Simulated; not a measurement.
**Relaxing iron (A15)**

All numbers below come from an electronic-structure code, DFT, LDA (PW92), plane waves (420 eV) with PAW, scalar-relativistic. The PAW files were generated under PBE, with cores re-solved for the functional.

k-point mesh 6×6×6, Fermi-Dirac smearing 0.05 eV, starting moments 2.50 ×8 μB. Cell and atoms relax.

Starting structure:

```xyz
8
Lattice="4.5503 0.0000 0.0000 0.0000 4.5503 0.0000 0.0000 0.0000 4.5503" Properties=species:S:1:pos:R:3 pbc="T T T"
Fe    0.0000    0.0000    0.0000
Fe    2.2751    2.2751    2.2751
Fe    1.1376    0.0000    2.2751
Fe    3.4127    0.0000    2.2751
Fe    2.2751    1.1376    0.0000
Fe    2.2751    3.4127    0.0000
Fe    0.0000    2.2751    1.1376
Fe    0.0000    2.2751    3.4127
```

Problem. The pressure at the start is -21.4 GPa. By how much does the volume change?

Solution. From 11.78 to 10.50 Å³ per atom, -10.8 %. The final cell has a = 4.380 Å.

Problem. How much energy does the relaxation gain?

Solution. 94.1 meV per atom.

Problem. Which magnetic state does it end in?

Solution. ferromagnetic, net 1.92 μB per atom; moments 1.95 ×6, 1.74 ×2 μB.

Run time: the run behind this (8 atoms in its input) took 38 s on 4 threads of Intel Xeon 6975P-C (Granite Rapids), with a peak memory of 0.66 GiB. The host was shared, so the time is rough. The program was a development build.
